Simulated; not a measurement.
**Ga2AsN under pressure**

Theory: DFT PBE, scalar-relativistic, plane waves, PAW. Settings: 420 eV plane-wave cutoff, Γ-centred 12×12×12 mesh, Fermi-Dirac smearing of 0.15 eV. No spin polarisation. Phonons by linear response, acoustic sum rule imposed.

Equilibrium structure at this level:
```
Ga As N
1.0
     1.81554    1.04821    6.09326
    -1.81554    1.04821    6.09326
     0.00000   -2.09641    6.09326
Ga As N
2 1 1
Direct
  0.98335 0.98335 0.98335
  0.51352 0.51352 0.51352
  0.37729 0.37729 0.37729
  0.87584 0.87584 0.87584
```

The cell was built by swapping an element in a database structure (itself possibly hypothetical) and relaxing; it need not be the stable form of this composition. In a metal, frequencies and elastic constants depend on the k mesh and the smearing, soft modes and shear constants most.

Optical modes at Γ (cm⁻¹) at zero pressure: 81, 224, 261, 264, 316, 534.

Task: Under hydrostatic pressure the same modes lie at 44, 262, 302, 333, 489, 628 cm⁻¹. What is the pressure, and how much has the cell shrunk?

Result: 25 GPa; the volume is 17.8 % smaller.

Time and hardware: of two timed runs behind this (PBE phonon), the shorter took 10 min of wall time and the longer 14 min, on 2 threads of Intel Xeon Platinum 8488C (Sapphire Rapids) or virtual AMD Turin (Zen 5). The hosts were shared, and the program was a development build.
